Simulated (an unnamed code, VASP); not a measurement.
# GaN (F-43m): VASP beside the unnamed code, part 3 of 3

One calculation is typed for both programs; each brings its own data sets. How far apart do they land? The cell is taken from a series of runs on this material, whose earlier steps may have relaxed, scaled, displaced or heated it; both programs get it as it stands.

VASP 6.6.1 and the unnamed code.

So far. Step 5 (VASP: single point, r2SCAN, pair 2): The run ends at a pressure of -7.04 GPa.

### 8. VASP: single point, r2SCAN, pair 3 (continued)

Level of this step: r2SCAN; plane waves and PAW (Ga_d, N) (VASP).

Numbers of over 12 decimals in the logs are rounded to 6 here.

OUTCAR, selected parts (step 8):

```text
  Total      -26.7740891    -26.7740891    -26.7740891     -0.0000000      0.0000000     -0.0000000
  in kB      -66.7742277    -66.7742277    -66.7742277     -0.0000000      0.0000000     -0.0000000
  external PRESSURE =     -66.7742277 kB  Pullay stress =       0.0000000 kB

 POSITION                                       TOTAL-FORCE (eV/Angst)
 -----------------------------------------------------------------------------------
      0.00000      0.00000      0.00000         0.000000      0.000000      0.000000
      2.28283      2.28283      0.00000         0.000000      0.000000      0.000000
      4.56567      4.56567      0.00000        -0.000000      0.000000      0.000000
      2.28283      0.00000      2.28283         0.000000     -0.000000      0.000000
      4.56567      2.28283      2.28283         0.000000      0.000000     -0.000000
      6.84850      4.56567      2.28283         0.000000     -0.000000     -0.000000
      4.56567      0.00000      4.56567        -0.000000      0.000000      0.000000
      6.84850      2.28283      4.56567        -0.000000      0.000000     -0.000000
      9.13133      4.56567      4.56567         0.000000      0.000000     -0.000000
      0.00000      2.28283      2.28283         0.000000     -0.000000      0.000000
      2.28283      4.56567      2.28283        -0.000000      0.000000      0.000000
      4.56567      6.84850      2.28283         0.000000      0.000000      0.000000
      2.28283      2.28283      4.56567         0.000000      0.000000      0.000000
      4.56567      4.56567      4.56567        -0.000000      0.000000     -0.000000
[...]
-----------------------------------------------------------------------------------
    total drift:                               -0.000080     -0.000080     -0.000080

  FREE ENERGIE OF THE ION-ELECTRON SYSTEM (eV)
  ---------------------------------------------------
  free  energy   TOTEN  =      -587.1573969765 eV

  energy  without entropy=     -587.1573969765  energy(sigma->0) =     -587.15739698

[... 3 further parts left out ...]
[key lines of the parts left out:]
E-fermi :   5.8917
```

The run ends at a pressure of -6.68 GPa.

### 9. The unnamed code: single point, r2SCAN, pair 3

The same cell, functional, mesh and smearing now go to the unnamed code.

The cell is taken from a series of runs on this material, whose earlier steps may have relaxed, scaled, displaced or heated it; both programs get it as it stands.

input.yaml

```yaml
crystal:
  lattice:
    - [0.0, 6.8485001922, 6.8485001922]
    - [6.8485001922, 0.0, 6.8485001922]
    - [6.8485001922, 6.8485001922, 0.0]
  atoms:
    - { symbol: Ga, position: [0.0, 0.0, 0.0] }
    - { symbol: "N", position: [0.0833333333, 0.0833333333, 0.0833333333] }
    - { symbol: Ga, position: [0.0, 0.0, 0.3333333333] }
    - { symbol: "N", position: [0.0833333333, 0.0833333333, 0.4166666667] }
    - { symbol: Ga, position: [0.0, 0.0, 0.6666666667] }
    - { symbol: "N", position: [0.0833333333, 0.0833333333, 0.75] }
    - { symbol: Ga, position: [0.0, 0.3333333333, 0.0] }
    - { symbol: "N", position: [0.0833333333, 0.4166666667, 0.0833333333] }
    - { symbol: Ga, position: [0.0, 0.3333333333, 0.3333333333] }
    - { symbol: "N", position: [0.0833333333, 0.4166666667, 0.4166666667] }
    - { symbol: Ga, position: [0.0, 0.3333333333, 0.6666666667] }
    - { symbol: "N", position: [0.0833333333, 0.4166666667, 0.75] }
    - { symbol: Ga, position: [0.0, 0.6666666667, 0.0] }
    - { symbol: "N", position: [0.0833333333, 0.75, 0.0833333333] }
    - { symbol: Ga, position: [0.0, 0.6666666667, 0.3333333333] }
    - { symbol: "N", position: [0.0833333333, 0.75, 0.4166666667] }
    - { symbol: Ga, position: [0.0, 0.6666666667, 0.6666666667] }
    - { symbol: "N", position: [0.0833333333, 0.75, 0.75] }
    - { symbol: Ga, position: [0.3333333333, 0.0, 0.0] }
    - { symbol: "N", position: [0.4166666667, 0.0833333333, 0.0833333333] }
    - { symbol: Ga, position: [0.3333333333, 0.0, 0.3333333333] }
    - { symbol: "N", position: [0.4166666667, 0.0833333333, 0.4166666667] }
    - { symbol: Ga, position: [0.3333333333, 0.0, 0.6666666667] }
    - { symbol: "N", position: [0.4166666667, 0.0833333333, 0.75] }
    - { symbol: Ga, position: [0.3333333333, 0.3333333333, 0.0] }
    - { symbol: "N", position: [0.4166666667, 0.4166666667, 0.0833333333] }
    - { symbol: Ga, position: [0.3333333333, 0.3333333333, 0.3333333333] }
    - { symbol: "N", position: [0.4166666667, 0.4166666667, 0.4166666667] }
    - { symbol: Ga, position: [0.3333333333, 0.3333333333, 0.6666666667] }
    - { symbol: "N", position: [0.4166666667, 0.4166666667, 0.75] }
    - { symbol: Ga, position: [0.3333333333, 0.6666666667, 0.0] }
    - { symbol: "N", position: [0.4166666667, 0.75, 0.0833333333] }
    - { symbol: Ga, position: [0.3333333333, 0.6666666667, 0.3333333333] }
    - { symbol: "N", position: [0.4166666667, 0.75, 0.4166666667] }
    - { symbol: Ga, position: [0.3333333333, 0.6666666667, 0.6666666667] }
    - { symbol: "N", position: [0.4166666667, 0.75, 0.75] }
    - { symbol: Ga, position: [0.6666666667, 0.0, 0.0] }
    - { symbol: "N", position: [0.75, 0.0833333333, 0.0833333333] }
    - { symbol: Ga, position: [0.6666666667, 0.0, 0.3333333333] }
    - { symbol: "N", position: [0.75, 0.0833333333, 0.4166666667] }
    - { symbol: Ga, position: [0.6666666667, 0.0, 0.6666666667] }
    - { symbol: "N", position: [0.75, 0.0833333333, 0.75] }
    - { symbol: Ga, position: [0.6666666667, 0.3333333333, 0.0] }
    - { symbol: "N", position: [0.75, 0.4166666667, 0.0833333333] }
    - { symbol: Ga, position: [0.6666666667, 0.3333333333, 0.3333333333] }
    - { symbol: "N", position: [0.75, 0.4166666667, 0.4166666667] }
    - { symbol: Ga, position: [0.6666666667, 0.3333333333, 0.6666666667] }
    - { symbol: "N", position: [0.75, 0.4166666667, 0.75] }
    - { symbol: Ga, position: [0.6666666667, 0.6666666667, 0.0] }
    - { symbol: "N", position: [0.75, 0.75, 0.0833333333] }
    - { symbol: Ga, position: [0.6666666667, 0.6666666667, 0.3333333333] }
    - { symbol: "N", position: [0.75, 0.75, 0.4166666667] }
    - { symbol: Ga, position: [0.6666666667, 0.6666666667, 0.6666666667] }
    - { symbol: "N", position: [0.75, 0.75, 0.75] }
basis:
  ecutwfc: 500
  xc_grid: 2
hamiltonian:
  xc: r2scan
  pseudopotentials: { kind: paw, paw: { folder: soft_1 } }
kpoints:
  mp_grid: { grid: [1, 1, 1], shift: [0.25, 0.25, 0.25] }
scf:
  occupations: { method: fermi_dirac, width: 0.01 }
  max_iter: 80
```

The run is started by

```bash
$ dft run input.yaml --threads 4 --pin off --max-ram 7536MiB --backend cpu --events-out ev --progress --plain --runs-dir out
```

Log:

```text
[...]
Crystal: 54 atoms, lattice volume = 642.416 Å³
Basis set: ecut = 500 eV, 16361 PW (Γ), exchange–correlation on 144×144×144 points (8 copies of the dense FFT grid, shifted against one another)
Bands: 297, of which v1, the nominal top of the filled ones, is band 243 counted from 1 (242 counted from 0)
Symmetry: 162 space group operations
k-points: 1
[...]
SCF iter   9: F=-112757.889560 eV  HF=-112757.889560 eV  |F-HF|=4.12e-8  |Δ(HF+E_count)|=   1.32e-6  Δρ=3.84e-6  dr2=5.79e-8  dr2_τ=1.13e-9  ethr=1.32e-10  ⟨swp⟩=3.0  Hψ=600  notcnv=0
SCF 1 converged in 9 iterations: F = -112757.889560 eV  dr2 = 5.79e-8
[...]
SCF converged after 9 iterations
Free energy (F): -112757.889560 eV
[...]
Internal energy: -112757.889560 eV  (E = F + TS)
E sigma→0 (E₀):  -112757.889560 eV
Fermi energy:    10.080113 eV
[...]
```

The job ended after 8.5 s (4 threads of Intel Xeon Platinum 8559C (Emerald Rapids), shared host; peak memory 1.7 GiB).

### 10. Comparison

What differs besides the data sets and the points named for the pairs above, as far as they apply: the cutoff is 500 eV in the unnamed code and 580 eV in VASP (PREC = Accurate, projectors in real space). Total energies have different zeros and are not compared.

Compared:

| quantity | unnamed code | VASP | difference |
| --- | --- | --- | --- |
| gap on the k mesh (eV) | 2.598 | 2.588 | +0.010 |

A gap on the mesh is an upper bound, since the band edges may lie between its points.

### 11. What came out

```
difference in gap on the k mesh (single point, r2SCAN, pair 1) : 0.0076 eV
difference in gap on the k mesh (single point, r2SCAN, pair 2) : 0.0078 eV
difference in gap on the k mesh (single point, r2SCAN, pair 3) : 0.0099 eV
```

**Reading.** The difference in gap on the k mesh is 0.0099 eV (single point, r2SCAN, pair 3), within the 0.08 eV picked in this series as the mark of a large difference. 1 further pair of this series is not shown here. Such differences can come from data sets, numerical settings and the points named under the comparisons, not from the functional's error against experiment.

[Lines on the potential files, build, host, timing and source positions are cut from VASP's logs without a mark.]

[Logs are printed without paths, hosts, clocks, repeated set-up lines and the standing remarks that a program may print on its own settings, such as how far it seeks lower states.]

[Hosts, paths, dates, database ids (printed as entryN), source tags and the programs' standing remarks are cut or masked in the printed files.]

[VASP runs that did not converge can be left out without a line of their own.]
